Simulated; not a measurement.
MgTe (zincblende), relaxed with r2SCAN in a PAW code. Space group F-43m (No. 216), cubic; conventional cell a = 6.466 Å, 33.80 Å³ an atom. Mg has 4 Te at 2.80 Å; Te has 4 Mg at 2.80 Å.

The axes x, y and z are those of this cell:
```yaml
crystal:
  lattice:
    - [0.00000, 3.23311, 3.23311]
    - [3.23311, 0.00000, 3.23311]
    - [3.23311, 3.23311, 0.00000]
  atoms:
    - { symbol: Mg, position: [0.00000, 0.00000, 0.00000] }
    - { symbol: Te, position: [0.25000, 0.25000, 0.25000] }
```

Unstrained: PBE gives a direct gap of 2.416 eV at Γ. With r2SCAN the gap is 3.104 eV and direct, at Γ. The HSE06 gap is direct at Γ: 3.267 eV. Meshes: PBE 8×8×8, r2SCAN 8×8×8, HSE06 6×6×6. Strains are changes of length per length, and xy shears are angles. After each strain the atoms were relaxed again with r2SCAN within the symmetry that the strain leaves, so tilts or polar shifts that break it weren't tested; points keep the names that they have in the unstrained zone. Spin-unpolarised throughout. Whether this structure exists isn't addressed.

Q: Apply isotropic +2.39 % on every length. How far does the gap move, against the unstrained cell?

A: PBE: the gap goes from 2.416 to 2.111 eV (-0.305 eV). r2SCAN: the gap goes from 3.104 to 2.773 eV (-0.331 eV). HSE06: the gap goes from 3.267 to 2.934 eV (-0.333 eV). The r2SCAN energy rises by 19.1 meV an atom.

Q: Estimate what uniaxial -2.88 % along x, other directions held does to the gap.

A: PBE: the gap goes from 2.416 to 2.491 eV (+0.075 eV); with r2SCAN the top three valence levels at Γ, degenerate before, become 1+2 from the top over 81 meV. r2SCAN: the gap goes from 3.104 to 3.084 eV (-0.020 eV); it turns from direct (Γ) to indirect (Γ → X [(0, -1/2, -1/2)]). HSE06: the gap goes from 3.267 to 3.350 eV (+0.083 eV). The r2SCAN energy rises by 4.2 meV an atom.

Q: Estimate what xy shear, engineering strain (angle) +0.61 % does to the gap.

A: PBE: the gap goes from 2.416 to 2.397 eV (-0.019 eV); with r2SCAN the top three valence levels at Γ, degenerate before, become 1+1+1 from the top over 38 meV. r2SCAN: the gap goes from 3.104 to 3.085 eV (-0.019 eV). HSE06: the gap goes from 3.267 to 3.247 eV (-0.020 eV). The r2SCAN energy rises by 0.1 meV an atom.

No spin-orbit coupling is included; it can move band edges with weight on the heavy atoms by tenths of an eV.

The splittings at Γ are without spin-orbit coupling, which regroups them where it is of like size or larger.

Wall times with 2 atoms in the input: PBE single point (4 runs), 1.5 to 3.8 s each; r2SCAN single point (4 runs), 3.3 to 8.9 s each; HSE06 single point (4 runs), 44 to 59 s each. They ran on 2 to 4 threads of Arm Neoverse V2 (where recorded). The times give a sense of scale, and aren't a controlled comparison. Some hosts were shared with other jobs. The program was a development build.
